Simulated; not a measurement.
**Zn started on an Al site and an Al vacancy, 6.95 Å apart on the ideal sites in zincblende AlAs, 63 atoms, charge −1**

All numbers come from an electronic-structure code (PAW, plane waves, no spin–orbit coupling) at the single k point (¼, ¼, ¼) without its symmetry partners. The atoms were relaxed with PBEsol in a fixed cell; other functionals are single points on those atoms unless said otherwise. The valence top and gap of the host come from its small cell on a dense mesh, with the band extrema sought between the mesh points, lined up by the mean potential, PBEsol gap 1.34 eV, r²SCAN gap 1.81 eV. The charge correction uses an assumed dielectric constant of 10.1.

Cell: a = 11.348 Å, b = 11.348 Å, c = 11.348 Å, α = 90.00°, β = 90.00°, γ = 90.00°.

Nearest atoms after relaxation, from the placed atom (for vacancies from the middle of the vacant sites): As at 2.42 Å, As at 2.44 Å, As at 2.44 Å, As at 2.47 Å.

Chemical potentials μ are those of reference phases of the elements at zero temperature by the same functional (the usual solids, diamond for C, grey Sn, and the molecules H2, N2, O2, F2, Cl2, Br2 and S8).

```tsv
functional	E(defect) − E(host) − Σ nμ + q·E_VBM (eV)	monopole (eV)	alignment (eV)	formation energy at E_F = VBM (eV)	moment (μB)	wall time, shared host
PBEsol	5.25	0.18	0.05	5.48	1.0	9.3 s on NVIDIA GB200 (relaxation)
r²SCAN	6.19	0.18	0.06	6.43	1.0	7.3 s on NVIDIA GB200
```

**Question.** How does the monopole term follow by hand for this cubic cell?

**Answer.** q²·α·e²/(4πε₀)/(2εL) with the Madelung constant α = 2.837 and e²/4πε₀ = 14.40 eV·Å: 1 × 2.837 × 14.40 / (2 × 10.1 × 11.348) = 0.18 eV.

r²SCAN one-electron levels near the gap (the ten most localised at most), from the host's valence top, not corrected for the charge's images:

```
level (eV)  spin  filling  atoms sharing it  element of the atom with most weight
     -0.28    up     1.00              25.1                                spread
     -0.27  down     1.00              14.2                                    As
     -0.20    up     1.00              30.3                                spread
     -0.16  down     1.00              23.0                                spread
     -0.14  down     1.00              26.4                                spread
     -0.06    up     1.00              39.0                                spread
      0.13    up     0.00              10.3                                    As
      0.18  down     0.00              15.4                                    As
      0.37  down     0.00               8.0                                    As
```

The charge may sit partly in a band of the host, at the cell's one k point and not at the band edge; then the formation energy is too high and the charge correction doesn't apply as it stands.

All elements are taken at their own reference at once; growth conditions shift these energies, within the limits that competing phases set.

One k point and a cell of this size can leave errors of several tenths of an eV in such numbers.
